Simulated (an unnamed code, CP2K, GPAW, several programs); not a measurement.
**What each method gives for AlGaN2 (ordering on zincblende)**

AlGaN2, ordered on the zincblende lattice (R3m) with 4 atoms a cell, relaxed with r2SCAN in the unnamed code, was computed with several methods. It is trigonal, R3m (No. 160); conventional cell a = 3.135 Å, c = 15.360 Å, 10.90 Å³ an atom. Around Al lie 4 N at 1.88–1.91 Å; around Ga lie 4 N at 1.93–1.96 Å; around N lie 3 Al at 1.91 Å and 1 Ga at 1.96 Å; around N lie 1 Al at 1.88 Å and 3 Ga at 1.93 Å. Values at 0 K without nuclear motion; spin polarisation is off, and the phase may be a hypothetical one.

```
CELL_PARAMETERS angstrom
1.56772 0.90513 5.12016
-1.56772 0.90513 5.12016
0.00000 -1.81025 5.12016
ATOMIC_POSITIONS crystal
Al 0.00026 0.00026 0.00026
Ga 0.49980 0.49980 0.49980
N 0.37234 0.37234 0.37234
N 0.87760 0.87760 0.87760
```

Gaps and times are for a single point on this cell; volume and bulk modulus come from each method's own relaxation or energy curve at fixed shape, which is too stiff where a cell has free coordinates or axes. Times are rough, from shared hosts (Arm Neoverse V2), and each method has its own mesh and cell size. A double dagger marks a value from a curve with shape and coordinates held. Gaps from k meshes are read at a limited set of points (mesh, symmetry points, PBE's band edges), so each method's own least gap may be somewhat smaller. Minimal bases can be far off for gaps. GLLB-SC's gap includes the derivative discontinuity. d marks a direct gap, i an indirect one (no mark: not told apart), a dash a value that wasn't computed or didn't pass its checks.

```json
{"method": "light PBE (260 eV and a coarse mesh)", "kind": "light plane-wave", "gap (eV)": "2.41 d", "own volume (Å³/atom)": "–", "bulk modulus (GPa)": "–", "atoms computed": "4", "processor time": "1.2 s"}
{"method": "PBE", "kind": "semilocal", "gap (eV)": "2.71 d", "own volume (Å³/atom)": "11.21", "bulk modulus (GPa)": "183‡", "atoms computed": "4", "processor time": "9.1 s"}
{"method": "PBE/single zeta (GPAW)", "kind": "small basis", "gap (eV)": "2.32 d", "own volume (Å³/atom)": "–", "bulk modulus (GPa)": "–", "atoms computed": "4", "processor time": "–"}
{"method": "r2SCAN", "kind": "semilocal", "gap (eV)": "3.21 d", "own volume (Å³/atom)": "10.90", "bulk modulus (GPa)": "204‡", "atoms computed": "4", "processor time": "20 s"}
{"method": "PBE/SZV (CP2K)", "kind": "small basis", "gap (eV)": "2.90 d", "own volume (Å³/atom)": "11.82‡", "bulk modulus (GPa)": "162‡", "atoms computed": "4", "processor time": "–"}
{"method": "GLLB-SC (GPAW)", "kind": "model potential", "gap (eV)": "4.06", "own volume (Å³/atom)": "–", "bulk modulus (GPa)": "–", "atoms computed": "4", "processor time": "–"}
{"method": "PBE/DZVP (CP2K)", "kind": "small basis", "gap (eV)": "2.75 d", "own volume (Å³/atom)": "11.31‡", "bulk modulus (GPa)": "174‡", "atoms computed": "4", "processor time": "–"}
```

Against r2SCAN (3.21 eV) and with closed or daggered gaps left aside, the nearest gap at the points sampled is that of PBE/SZV (CP2K) (-0.31 eV) and the farthest that of PBE/single zeta (GPAW) (-0.89 eV). r2SCAN is only a yardstick of convenience: semilocal gaps usually lie below measured ones, which GLLB-SC and hybrids aim to mend.

Volumes against r2SCAN's: PBE +2.8 %.
